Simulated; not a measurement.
PtRh:

```
Rh Pt
1.0
     0.00000    2.43486    2.43486
     2.43486    0.00000    2.43486
     2.43486    2.43486    0.00000
Rh Pt
1 1
Direct
  0.50000 0.50000 0.50000
  0.00000 0.00000 0.00000
```

The cell was built by a generator and needn't be a form met in nature.

```yaml
Program: an electronic-structure code
Task: relaxation of cell and atoms
Functional: RPBE
Potentials_or_basis: built-in PAW
Cutoff: "420 eV (not typed: the program's choice for these potentials)"
k_mesh: 9 × 9 × 9
Occupations: fermi-dirac, width 0.05 eV
Spin: no spin polarisation
```

At the start: volume 14.44 Å³/atom.

**Question.** How do energy, volume and symmetry change on relaxing?

**Answer.** It ends after 8 steps and the volume is 17.62 Å³/atom (+22.1 %); space group Fm-3m (No. 225, to 0.05 Å).

Step by step:
```csv
step,energy change (eV),largest force (eV/Å),volume (Å³)
1,0.0000,0.0000,28.87
2,-0.8476,0.0000,33.30
3,-0.9029,0.0000,34.60
4,-0.9083,0.0000,35.14
5,-0.9083,0.0000,35.20
6,-0.9137,0.0000,35.20
7,-0.9137,0.0000,35.24
8,-0.9138,0.0000,35.24
```

Final structure:
```xyz
2
Lattice="0.0000 2.6021 2.6021 2.6021 0.0000 2.6021 2.6021 2.6021 0.0000" Properties=species:S:1:pos:R:3 pbc="T T T"
Rh    2.6021    2.6021    2.6021
Pt    0.0000    0.0000    0.0000
```

Caveat: the volume moved by over 15 %; the plane-wave basis is chosen anew once the cell has moved, so the energies of steps on either side of that aren't comparable; the PAW data sets come from PBE, with cores solved anew for the run's functional, which leaves a small shift of forces and pressure.

Timing: the RPBE cell relaxation behind this (2 atoms in its input) needed 7.1 s of wall time on 2 threads of Arm Neoverse V1, with a peak memory of 0.32 GiB. The command was `dft run input.yaml --threads 2 --pin off --max-ram 5632MiB --backend cpu --events-out ev --progress --plain --runs-dir out`. The host was shared, so the time is rough. The program was a development build.
